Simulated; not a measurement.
Calculated field gradients at the nuclei for Ta5Si3 under strain

The cell is a COD entry, relaxed with PBE at fixed cell and then changed (z stretched by 1 %, ions relaxed).

```
Ta Si
1.0
    -3.25850    3.25850    5.99587
     3.25850   -3.25850    5.99587
     3.25850    3.25850   -5.99587
Ta Si
10 6
Direct
  0.81498 0.31498 0.82926
  0.31498 0.48571 0.50000
  0.48571 0.98571 0.17074
  0.98571 0.81498 0.50000
  0.68502 0.51429 0.50000
  0.18502 0.68502 0.17074
  0.01429 0.18502 0.50000
  0.51429 0.01429 0.82926
  0.00000 0.00000 0.00000
  0.50000 0.50000 0.00000
  0.25000 0.25000 0.00000
  0.75000 0.75000 0.00000
  0.86988 0.36988 0.23977
  0.36988 0.13012 0.50000
  0.13012 0.63012 0.76023
  0.63012 0.86988 0.50000
```

Sites (sets of like atoms) are named by element and the number of their first atom in this list.

Level of theory: DFT, PBE, plane waves and PAW, scalar-relativistic, 420 eV cutoff, Γ-centred 8×8×8 k-points, Fermi–Dirac smearing 0.05 eV.

Conventions: |V_zz| ≥ |V_yy| ≥ |V_xx|, η = (V_xx − V_yy)/V_zz, C_Q = eQV_zz/h.

¹⁸¹Ta: I = 7/2, Q = 3170 mb. Quadrupole moments are those of Pyykkö's year-2017 table.

(1) Which values are expected at the nuclei?

Answers

(1) 

```tsv
site	atoms (order as listed)	first shell	V_zz (10²¹ V/m²)	η	C_Q (MHz)
Ta1	1, 2, 3, 4, 5, 6, …	5 Si at 2.61–2.71 Å, 6 Ta at 2.86–3.21 Å; also 5 Ta at 3.44–3.61 Å	-8.66	0.76	-664
Ta9	9, 10	6 Si at 2.56–3.00 Å, 8 Ta at 3.03 Å	13.90	0.00	1066
Si11	11, 12	10 Ta at 2.71–3.00 Å	2.10	0.00	–
Si13	13, 14, 15, 16	1 Si at 2.40 Å, 8 Ta at 2.56–2.64 Å	2.25	0.75	–
```

An axis of threefold or higher order runs through Ta9 and Si11, so V_zz lies along it and η is zero. At Si13 V_zz points along its shortest bond, to Si (within 1°).

Si has no stable isotope with a ground-state quadrupole moment in the table, so no C_Q is given.

The run finds no gap above 0.1 eV (a metal, or nearly one), so the gradients can move by 10 % or more with the k-mesh. Without spin–orbit coupling the gradients at and beside Ta can be off by some per cent, at some sites by more. With these PAW files V_zz is typically within 2 to 3 % of all-electron values, but misses above 10 % occur on Ta.

Timing: the run behind this (16 atoms in its input) needed 33 s (wall time) on 4 threads of Intel Xeon Platinum 8488C (Sapphire Rapids), with a peak memory of 1.7 GiB. The command was `dft run input.yaml --threads 4 --pin off --max-ram 8192MiB --backend cpu --events-out ev --progress --plain --runs-dir out`. The host was shared, so the time is rough. The program was a development build.
